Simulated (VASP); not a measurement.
# Ti₄Al₄H: nudged elastic band

Ti₄Al₄H, defect, 9 atoms in the cell. PBE, nudged elastic band; PAW potentials Ti_sv, Al, H (PBE set).

Path: an interstitial H atom hops to the next site of its kind; Moving images: 3.

## Input

INCAR.step1:
```
ALGO = Normal ; EDIFF = 1E-6
EDIFFG = -0.02 ; ENCUT = 450
IBRION = 2 ; ISIF = 2
ISMEAR = 1 ; KPAR = 6
LASPH = T ; LCHARG = F
LREAL = F ; LWAVE = F
NELM = 100 ; NSW = 100
POTIM = 0.5 ; PREC = Normal
SIGMA = 0.1
```

INCAR.step3:
```
ALGO = Normal ; EDIFF = 1E-6
EDIFFG = -0.05 ; ENCUT = 450
IBRION = 1 ; IMAGES = 3
ISMEAR = 1 ; KPAR = 2
LASPH = T ; LCHARG = F
LREAL = F ; LWAVE = F
NELM = 100 ; NSW = 100
POTIM = 0.3 ; PREC = Normal
SIGMA = 0.1 ; SPRING = -5
```

KPOINTS:
```
Automatic mesh
0
Gamma
  6 6 6
  0 0 0
```

00/POSCAR:
```
Ti4Al4H
1.0
   -2.8373000000      2.8373000000      4.0591000000
    2.8373000000     -2.8373000000      4.0591000000
    2.8373000000      2.8373000000     -4.0591000000
Ti Al H
4 4 1
Direct
    0.0115033938      0.0115033938      0.0000000000
    0.4884966062      0.4884966062      0.0000000000
    0.5000000000      0.0000000000      0.5000000000
    0.0000000000      0.5000000000      0.5000000000
    0.5088339294      0.5088339294      0.5176678588
    0.9911660706      0.9911660706      0.4823321412
    0.9911660706      0.5088339294      0.0000000000
    0.5088339294      0.9911660706      0.0000000000
    0.2500000000      0.2500000000      0.0000000000
```

01/POSCAR:
```
Ti4Al4H
1.0
   -2.8373000000      2.8373000000      4.0591000000
    2.8373000000     -2.8373000000      4.0591000000
    2.8373000000      2.8373000000     -4.0591000000
Ti Al H
4 4 1
Direct
    0.0007948179     -0.0207421887     -0.0215218391
    0.4992198316      0.4776831230     -0.0215225412
    0.4974570067     -0.0194438242      0.4831901088
    0.0025282552      0.4856267669      0.4829781231
    0.5465631970      0.5016772094      0.5482403926
    0.9955285327      0.9840511542      0.4795797009
    0.9534367675      0.5016774993     -0.0448857709
    0.5044714434      0.9840513498     -0.0114771750
    0.2500001142      0.3554189097      0.1054189663
```

02/POSCAR:
```
Ti4Al4H
1.0
   -2.8373000000      2.8373000000      4.0591000000
    2.8373000000     -2.8373000000      4.0591000000
    2.8373000000      2.8373000000     -4.0591000000
Ti Al H
4 4 1
Direct
    0.0025979605     -0.0277545801     -0.0303638947
    0.4974019414      0.4670378936     -0.0303528339
    0.4976469540     -0.0263625708      0.4760018426
    0.0023529886      0.4783546329      0.4759902181
    0.5600735594      0.4748158446      0.5348891380
    0.9930090228      0.9681019863      0.4611111956
    0.9399264707      0.4748156046     -0.0852577224
    0.5069909430      0.9681021396     -0.0249070460
    0.2500000529      0.4728890440      0.2228889905
```

03/POSCAR:
```
Ti4Al4H
1.0
   -2.8373000000      2.8373000000      4.0591000000
    2.8373000000     -2.8373000000      4.0591000000
    2.8373000000      2.8373000000     -4.0591000000
Ti Al H
4 4 1
Direct
    0.0026844506     -0.0358236913     -0.0384162482
    0.4973155297      0.4587929886     -0.0386144443
    0.4992639973     -0.0346402258      0.4661099563
    0.0007359717      0.4668458827      0.4660956769
    0.5466088722      0.4433128895      0.4899214833
    0.9955244541      0.9594814724      0.4550061356
    0.9533911442      0.4433126272     -0.1032959841
    0.5044755295      0.9594816656     -0.0360429837
    0.2500000169      0.5892365551      0.3392365385
```

04/POSCAR:
```
Ti4Al4H
1.0
   -2.8373000000      2.8373000000      4.0591000000
    2.8373000000     -2.8373000000      4.0591000000
    2.8373000000      2.8373000000     -4.0591000000
Ti Al H
4 4 1
Direct
    0.0000000000     -0.0555555556     -0.0555555556
    0.5000000000      0.4444444444     -0.0555555556
    0.4884970946     -0.0670584609      0.4444444444
    0.0115029054      0.4559473498      0.4444444444
    0.5088333790      0.4356110655      0.4444444444
    0.9911666210      0.9532778234      0.4444444444
    0.9911666210      0.4356110655     -0.0732223135
    0.5088333790      0.9532778234     -0.0378887976
    0.2500000000      0.6944444444      0.4444444444
```

POSCAR.step1:
```
Ti4Al4H
1.0
   -2.8373000000      2.8373000000      4.0591000000
    2.8373000000     -2.8373000000      4.0591000000
    2.8373000000      2.8373000000     -4.0591000000
Ti Al H
4 4 1
Direct
    0.0000000000      0.0000000000      0.0000000000
    0.5000000000      0.5000000000      0.0000000000
    0.5000000000      0.0000000000      0.5000000000
    0.0000000000      0.5000000000      0.5000000000
    0.5000000000      0.5000000000      0.5000000000
    0.0000000000      0.0000000000      0.5000000000
    0.0000000000      0.5000000000      0.0000000000
    0.5000000000      0.0000000000      0.0000000000
    0.2500000000      0.2500000000      0.0000000000
```

POSCAR.step2:
```
Ti4Al4H
1.0
   -2.8373000000      2.8373000000      4.0591000000
    2.8373000000     -2.8373000000      4.0591000000
    2.8373000000      2.8373000000     -4.0591000000
Ti Al H
4 4 1
Direct
    0.0000000000      0.0000000000      0.0000000000
    0.5000000000      0.5000000000      0.0000000000
    0.5000000000      0.0000000000      0.5000000000
    0.0000000000      0.5000000000      0.5000000000
    0.5000000000      0.5000000000      0.5000000000
    0.0000000000      0.0000000000      0.5000000000
    0.0000000000      0.5000000000      0.0000000000
    0.5000000000      0.0000000000      0.0000000000
    0.2500000000     -0.2500000000     -0.5000000000
```

Commands (each step's output is kept before the next begins):
```
cat potpaw_PBE.64/Ti_sv/POTCAR potpaw_PBE.64/Al/POTCAR potpaw_PBE.64/H/POTCAR > POTCAR
cp INCAR.step1 INCAR
cp POSCAR.step1 POSCAR
mpirun -np 6 vasp_std > vasp.out
cp POSCAR.step2 POSCAR
mpirun -np 6 vasp_std > vasp.out
# 00 and 04 hold the relaxed ends; the images between are interpolated (pair-distance (IDPP))
cp INCAR.step3 INCAR
mpirun -np 6 vasp_std > vasp.out
```

## Result

- Barrier (eV): 0.740
- Barrier of the reverse step (eV): 0.740
- Energy of the second end over the first (eV): 0.000
- Top of the path (share of its length): 0.50
- Length of the path (Å): 2.79
- Steps of the band: 8
- Ionic steps, all stages: 24
- Electronic steps, all stages: 346

Energy along the relaxed band:

| Image | Distance along the path (Å) | Energy above the first end (eV) | Slope along the path (eV/Å) | Largest force across the path (eV/Å) |
|---|---|---|---|---|
| 0 | 0.000 | 0.000 | relaxed end |  |
| 1 | 0.696 | 0.282 | 0.802 | 0.028 |
| 2 | 1.395 | 0.740 | 0.008 | 0.016 |
| 3 | 2.095 | 0.284 | -0.807 | 0.032 |
| 4 | 2.792 | -0.000 | relaxed end |  |

The two ends have the same energy within 0.01 eV.

Limits: the cell holds 9 atoms, so the vacancy or interstitial meets its own images and the barrier isn't that of a lone defect; the middle image stays on the straight, symmetric line between the sites; a way around it wasn't tried.

VASP 6.6.1 took 1258 s on 6 cores (Intel Xeon Platinum 8488C (Sapphire Rapids)), a shared host.
